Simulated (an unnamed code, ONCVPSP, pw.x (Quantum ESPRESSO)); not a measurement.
# Equation-of-state test of one ONCV potential (W (Z = 74))

tungsten, optimised norm-conserving Vanderbilt (ONCV), made with ONCVPSP 4.0.1.1 (patched build) (PBE, scalar-relativistic). Core [Kr] 4d10 4f14, reference 5s2 5p6 5d4 6s2. Waves: 5s+6s: rc 1.95 bohr, ncon 4, nbas 8, qcut 5.3 1/bohr, 3 projectors, debl 3 Ha; 5p: rc 1.55 bohr, ncon 4, nbas 7, qcut 7.7 1/bohr, 1 projector; 5d: rc 2.15 bohr, ncon 3, nbas 8, qcut 8.5 1/bohr, 2 projectors, debl 2.5 Ha. Local part: polynomial inside 1.35 bohr (lpopt 5, dvloc0 1 Ha). Core correction: Teter function fitted to the true core (icmod 2), fcfact 0.55.

Atomic tests: cutoffs needed: 23 Ha and 28 Ha (the cutoffs (Ha) at which the residual kinetic energy of the hardest occupied pseudo-wave falls to 1 and 0.1 mHa per electron); ghost test: no bound ghost flagged; GHOST(+) flagged for s at 278.9 eV; largest excitation error: -13 meV (all-electron minus pseudo) for 5s2 5p6 5d4 6s0, out of 4 test configurations.

Crystal test: bcc W in pw.x 7.5, no spin, 14³ k-points, Fermi–Dirac smearing 0.01 Ry, cutoffs 65/260 Ry. The reference is all-electron LAPW (unnamed code) with the same functional, mesh and smearing; V0 and B0 come from Birch–Murnaghan fits to the pressures at five volumes. Errors are pseudo minus all-electron; Δ is the rms difference of the E(V) curves that follow from these fits, minima aligned, over ±6 % about the mean V0. Mesh and smearing are coarse, so the numbers serve the comparison and aren't converged zero-temperature values; the lattice is a test structure that the element need not adopt.

All-electron: a0 = 3.184 Å (V0 = 16.15 Å³/atom), B0 = 300.6 GPa.

**Question.** How far does the potential miss the all-electron equation of state?

**Answer.** mean pressure error (GPa): -4.36; a0 (Å): 3.169; a0 error (%): -0.48; B0 error (%): +1.6; Δ (meV/atom): 15.4.

```csv
V (Å³/atom),P all-electron (GPa),P pseudo (GPa)
15.323,17.51,12.46
15.727,8.35,3.68
16.130,0.30,-4.02
16.533,-6.79,-10.80
16.936,-13.02,-16.75
```

**Question.** At the middle volume, how do free energy and pressure move when the wave cutoff is lowered (ecutrho kept at four times it)?

**Answer.**

```json
{"cutoff (Ry)": "29", "shift of F (meV/atom)": "+1950.5", "shift of P (GPa)": "-29.32"}
{"cutoff (Ry)": "39", "shift of F (meV/atom)": "+613.9", "shift of P (GPa)": "-24.38"}
{"cutoff (Ry)": "52", "shift of F (meV/atom)": "+39.2", "shift of P (GPa)": "-3.86"}
```

The run at the middle volume (104 k-points, 8 iterations) took about 36 s on one core of a shared host (Neoverse-N1, 64 threads, 124 GiB, load 55).
